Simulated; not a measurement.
## Strain and the gap of ZnCdSe₂ (ordering on zincblende)

ZnCdSe₂, ordered on the zincblende lattice (P-4m2) with 4 atoms a cell, relaxed with r2SCAN in a PAW code. The symmetry is P-4m2 (No. 115, tetragonal); conventional cell a = 4.151 Å, c = 5.955 Å, 25.65 Å³ an atom. Around Zn lie 4 Se at 2.47 Å; around Se lie 2 Zn at 2.47 Å and 2 Cd at 2.64 Å; around Cd lie 4 Se at 2.64 Å.

The axes x, y and z are those of this cell:
```xyz
4
Lattice="4.1506 0.0000 0.0000 0.0000 4.1506 0.0000 0.0000 0.0000 5.9548" Properties=species:S:1:pos:R:3 pbc="T T T"
Zn    0.0000    0.0000    0.0000
Se    0.0000    2.0753    1.3470
Cd    2.0753    2.0753    2.9774
Se    2.0753    0.0000    4.6078
```

Unstrained: With PBE the gap is 0.788 eV and direct, at Γ. r2SCAN gives a direct gap of 1.304 eV at Γ. With HSE06 the gap is 1.808 eV and direct, at Γ. Meshes: PBE 6×6×4, r2SCAN 6×6×4, HSE06 4×4×4. Strains are changes of length per length. After each strain the atoms were relaxed again with r2SCAN within the symmetry that the strain leaves, so tilts or polar shifts that break it weren't tested; points keep the names that they have in the unstrained zone. Spin-unpolarised throughout. Whether this structure exists isn't addressed.

Changes of the least gap in eV (an overlap counts as a negative gap):

| strain | volume change (%) | space group | PBE | r2SCAN | HSE06 | energy rise, r2SCAN (meV/atom) |
| --- | --- | --- | --- | --- | --- | --- |
| isotropic +2.28 % on every length | +7.0 | P-4m2 | -0.188 | -0.203 | -0.221 | 20.1 |
| biaxial +2.42 % in x and y, z held | +4.9 | P-4m2 | -0.109 | -0.119 | – | 11.0 |

Isotropic +2.28 % on every length. HSE06: the gap goes from 1.808 to 1.587 eV (-0.221 eV); with r2SCAN the top three valence levels at Γ, grouped 2+1 from the top over 152 meV, become 2+1 over 132 meV. Stress change with r2SCAN, compression positive: xx -3.32, yy -3.32, zz -3.42 GPa. For HSE06, dE_g/d ln V = -3.3 eV over this step.

Biaxial +2.42 % in x and y, z held. r2SCAN: the gap goes from 1.304 to 1.185 eV (-0.119 eV); with r2SCAN the top three valence levels at Γ, grouped 2+1 from the top over 152 meV, become 2+1 over 68 meV. Stress change with r2SCAN, compression positive: xx -2.66, yy -2.66, zz -2.09 GPa.

The runs are scalar-relativistic, without spin-orbit coupling.

The meshes of the hybrids are coarse, so their gaps aren't converged to the digits shown.

The splittings at Γ are without spin-orbit coupling, which regroups them where it is of like size or larger.

Wall times with 4 atoms in the input: PBE single point (2 runs), 4.5 to 6.1 s each on 4 threads; r2SCAN single point (3 runs), 11 to 31 s each on 2 to 4 threads; PBE band structure, 23 s on 2 threads; PBE relaxation, 45 s on 2 threads; r2SCAN relaxation, 1.9 min on 2 threads; HSE06 single point (2 runs), 1.7 to 4 min each on 2 to 4 threads. The processor wasn't recorded. Launch command of the longest: `dft run input.yaml --threads 2 --pin off --max-ram 2211MiB --backend cpu --events-out ev --progress --plain --runs-dir out`. The times give a sense of scale, and aren't a controlled comparison. The program was a development build.
